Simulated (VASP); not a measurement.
The system is CrTe2.

```
CELL_PARAMETERS angstrom
3.81000 0.00000 0.00000
-1.90500 3.29956 0.00000
0.00000 0.00000 6.13000
ATOMIC_POSITIONS crystal
Cr 0.00000 0.00000 0.00000
Te 0.33333 0.66667 0.25300
Te 0.66667 0.33333 0.74700
```

The cell was built by a generator and isn't the measured one.

Base run:

| Quantity | Value |
| --- | --- |
| Program | VASP 6.6.1 |
| Functional | r2SCAN |
| Potentials or basis | VASP PAW PBE potentials, release 64 (Cr_pv, Te) |
| Cutoff | 520 eV |
| k mesh | 12 × 12 × 8 |
| Occupations | fermi-dirac, width 0.05 eV |
| Spin | collinear spin, ferromagnetic start |
| Starting moments | [3.0, 0.0, 0.0] μB |

Its results: pressure 1.6 GPa; net moment 2.56 μB per cell; site moments Cr +3.04; Te -0.23 μB; largest force 0.004 eV/Å.

Question: The run is repeated on the same cell with these changes: functional from r2SCAN to PBE. What comes out?

Answer: Pressure 0.7 GPa; net moment 2.45 μB per cell; site moments Cr +2.74; Te -0.17 μB; largest force 0.006 eV/Å.

Caveats: a cell with one magnetic atom can't hold antiferromagnetic order, which such compounds often take; the PAW data sets were made with another functional, which shifts forces and pressure a little (some runs); this functional lacks dispersion, which binds the layers, so the pressure and a relaxed spacing across them are unreliable (some runs).

Wall-clock times with 3 atoms in the input: PBE band structure, 5.1 min; r2SCAN band structure, 26 min. They ran on one MPI rank of Intel Xeon 6975P-C (Granite Rapids). Launch command: `mpirun -np 1 vasp_std > vasp.out`. The times give a sense of scale, and aren't a controlled comparison. The hosts were shared with other jobs.
